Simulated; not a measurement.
Level of theory: DFT PBE, scalar-relativistic, plane waves, PAW. Settings: cutoff 420 eV, Γ-centred meshes spaced at most about 0.3 Å⁻¹, and about 0.25 Å⁻¹ or finer for metals (2π included), Gaussian smearing. No spin polarisation.

Each guess is relaxed in cell and atoms at zero pressure, on a coarse mesh first where it starts far from rest and then on a converged one. The steps can't lower the symmetry of the start, but it can rise. Energies are static (0 K, no zero-point motion).

Two unrelaxed guesses for MgTeSe₃:

A.

```
CELL_PARAMETERS angstrom
4.78413 0.00000 0.00000
0.00000 4.93846 0.00000
0.00000 0.00000 5.19896
ATOMIC_POSITIONS crystal
Mg 0.50000 0.50000 0.50000
Te 0.00000 0.00000 0.00000
Se 0.00000 0.50000 0.50000
Se 0.50000 0.50000 0.00000
Se 0.50000 0.00000 0.50000
```

B.

```
CELL_PARAMETERS angstrom
4.83410 0.00000 0.00000
0.00000 4.83410 0.00000
0.00000 0.00000 4.83410
ATOMIC_POSITIONS crystal
Mg 0.00000 0.00000 0.00000
Te 0.50000 0.50000 0.50000
Se 0.50000 0.50000 0.00000
Se 0.50000 0.00000 0.50000
Se 0.00000 0.50000 0.50000
```

Question: Do they relax into the same structure? If not, which is lower?

Answer: No. A ends lower, by 84 meV/atom. A: Pmmm at 24.6 Å³/atom → Pm-3m (cubic perovskite type) at 25.4 Å³/atom; B: Pm-3m at 22.6 Å³/atom → Pm-3m (cubic perovskite type) at 30.4 Å³/atom. Counting Se atoms around Mg and Te (those within 1.25 times the shortest such distance or 1.15 times the sum of covalent radii, 1.27 where that leaves under three; the shortest distance is added where it exceeds 1.18 times the sum of covalent radii), the end of A has Mg 6, Te 12 from 3.6 Å and the end of B has Mg 12 from 3.8 Å, Te 6. End of A. Conventional cell: a = 5.023 Å. Mg has 6 Se at 2.51 Å; around Te lie 12 Se at 3.55 Å; around Se lie 2 Mg at 2.51 Å, 4 Te at 3.55 Å and 8 Se at 3.55 Å. End of B. Conventional cell: a = 5.335 Å. Mg has 12 Se at 3.77 Å (long against covalent radii, as for large ions); Te is surrounded by 6 Se at 2.67 Å; Se is surrounded by 2 Te at 2.67 Å, 4 Mg at 3.77 Å and 8 Se at 3.77 Å.

Ends held by symmetry can be saddle points. Neither end is the lowest form computed: that has space group P4mm (No. 99) and lies 0.40 eV/atom below the better end. Even the lowest of the cells shown lies +0.17 eV/atom against the elements. These runs have no spin–orbit coupling, which can matter for Te. Some candidate types were left out of the draw beforehand, so a known form may be missing.
